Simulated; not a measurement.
# Structures of BaCo₃: which is lowest?

Plane-wave DFT with scalar-relativistic PAW potentials, cutoff 420 eV, Γ-centred meshes chosen by cell and gap, Gaussian smearing with energies taken to zero width. Every cell was relaxed (cell and atoms) in a run of its own, within the symmetry of its start. Functional: PBE.

Relaxed structures (starts from databases or built by putting these elements on another compound's sites):
A. Pm-3m, 4 atoms in the computed cell, a = 4.049 Å; sites (symmetry × multiplicity) Ba m-3m × 1, Co 4/mm.m × 3; start: built
B. Fm-3m, 4 atoms in the computed cell, a = 6.457 Å; sites (symmetry × multiplicity) Ba m-3m × 4, Co -43m × 8 + m-3m × 4; start: built

Rank them by energy. Could pressure change the order?

```csv
structure,group,E − E(lowest) (meV/atom),V (Å³/atom),gap on mesh (eV)
B,Fm-3m,0.0,16.82,0.00
A,Pm-3m,24.8,16.60,0.00
```

B is lowest, 25 meV/atom under A. The two lowest differ in volume by under 3 %, too little for a first-order estimate of what pressure does to that pair (other pairs aren't weighed here); with rigid cells even 3 % in favour of the higher one would need about 8 GPa. Other structures may lie lower than all of these, and vibrations aren't counted.

Spin-orbit coupling is left out, which matters for the bands of heavy elements. Magnetic cells started from one order each; another order can shift an energy by tens of meV per atom.

Of two timed runs behind this (PBE cell relaxation; inputs of 4 atoms), the shorter took 1.8 min of wall time and the longer 2 min, on one thread of Arm Neoverse V1. Launch command: `dft run input.yaml --threads 1 --pin off --max-ram 2560MiB --backend cpu --events-out ev --progress --plain --runs-dir out`. The hosts were shared, so the times are rough. The program was a development build.
